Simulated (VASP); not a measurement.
# MoS₂: relaxation of the cell, by dispersion

MoS₂, R3m (no. 160), 3 atoms in the cell.

| Dispersion | Volume (A^3) | Pressure left (GPa) | Ionic steps | SCF steps in all | Time (s) |
|---|---|---|---|---|---|
| TS | 51.504 | -0.04 | 20 | 180 | 1811 |
| TS by libMBD | 51.493 | 0.00 | 21 | 186 | 1911 |
| TS by libMBD, surface set | 51.493 | 0.00 | 21 | 186 | 2013 |

## Input of the first row

INCAR:
```
  PREC = Accurate
  ENCUT = 600
  EDIFF = 1E-7
  ISMEAR = 0
  SIGMA = 0.02
  LREAL = F
  LASPH = T
  ALGO = Normal
  NELM = 100
  ISIF = 3
  LWAVE = F
  LCHARG = F
  IBRION = 2
  NSW = 50
  EDIFFG = -0.01
  IVDW = 2
```

KPOINTS:
```
k-points
0
Gamma
  7 7 7
```

POSCAR:
```
MoS2
1.0
    1.5800000000      0.9122134253      6.1500000000
   -1.5800000000      0.9122134253      6.1500000000
    0.0000000000     -1.8244268506      6.1500000000
Mo S
1 2
Direct
    0.0000000000      0.0000000000      0.0000000000
    0.4170000000      0.4170000000      0.4170000000
    0.2500000000      0.2500000000      0.2500000000
```

Commands:
```
cat potpaw_PBE.64/Mo_sv/POTCAR potpaw_PBE.64/S/POTCAR > POTCAR
mpirun -np 1 vasp_std > vasp.out
```

Changes of the last row against the first:
```
- IVDW = 2
+ IVDW = 14
+ LIBMBD_METHOD = ts
+ LIBMBD_VDW_PARAMS_KIND = tssurf
```

VASP 6.6.1 took 1811 s on 1 core (Intel Xeon Platinum 8559C (Emerald Rapids)), a shared host.
